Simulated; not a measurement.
HgS (rocksalt structure)

Computed with an electronic-structure code (plane waves, PAW, 420 eV cutoff): PBE, scalar-relativistic, no spin polarisation, 10×10×10 k-mesh, Gaussian smearing of 0.05 eV. The datasets are the program's generated set soft_2.

Space group Fm-3m (No. 225). a = 5.568 Å, b = 5.568 Å, c = 5.568 Å, α = 90.00°, β = 90.00°, γ = 90.00°
```json
{"atom": "Hg", "site": "4b", "symmetry": "m-3m", "x": "0.5000", "y": "0.0000", "z": "0.0000"}
{"atom": "S", "site": "4a", "symmetry": "m-3m", "x": "0.0000", "y": "0.0000", "z": "0.0000"}
```

The start was a prototype's sites filled with these elements. The Crystallography Open Database lists the compound in space groups P3221, F-43m, so this is a trial structure.

The cell above was scaled in volume, its shape and atoms being fixed by the lattice's symmetry. Energies are counted from the cell above.

Cell and atoms are those of this level's equilibrium.

```tsv
V (Å³/atom)	ΔE (meV/atom)	P (GPa)
20.40	15.2	4.4
20.72	7.8	3.0
21.15	1.8	1.4
21.58	0.0	0.0
22.01	1.8	-1.3
22.45	6.7	-2.4
23.09	?	?
23.74	37.1	-5.0
```

Fill in the withheld row.

ΔE (meV/atom): 19.3, P (GPa): -3.8.

What do the points give for the equilibrium volume, the bulk modulus and its pressure derivative (third-order Birch–Murnaghan)?

V0 = 21.58 Å³/atom, B0 = 67 GPa, B0′ = 5.2.

B0·V0 = 66.9 GPa × 21.58 Å³ = 9.01 eV/atom sets the scale: near the minimum ΔE ≈ ½ B0 V0 x², with x = V/V0 − 1, and a pressure of 0.7 GPa squeezes the volume by about 1 %. At the ends of the curve: x = −5.5 % predicts 13.6 meV/atom and the run gives 15.2; x = +10.0 % predicts 45.2 meV/atom and the run gives 37.1. Compression costs more and expansion less than the parabola says, since the crystal stiffens as it shrinks; B0′ measures that.

For elements this heavy, spin–orbit coupling would shift levels and gaps; it isn't included here. The run is a metal.

Timing: 8 of the runs behind this (PBE single point; inputs of 2 atoms) took 0.88 to 7.7 s of wall time each (median 0.94 s), on 2 threads of Arm Neoverse V2. Launch command: `dft run input.yaml --threads 2 --pin off --max-ram 2662MiB --backend cpu --events-out ev --progress --plain --runs-dir out`. The hosts were shared, and the program was a development build.
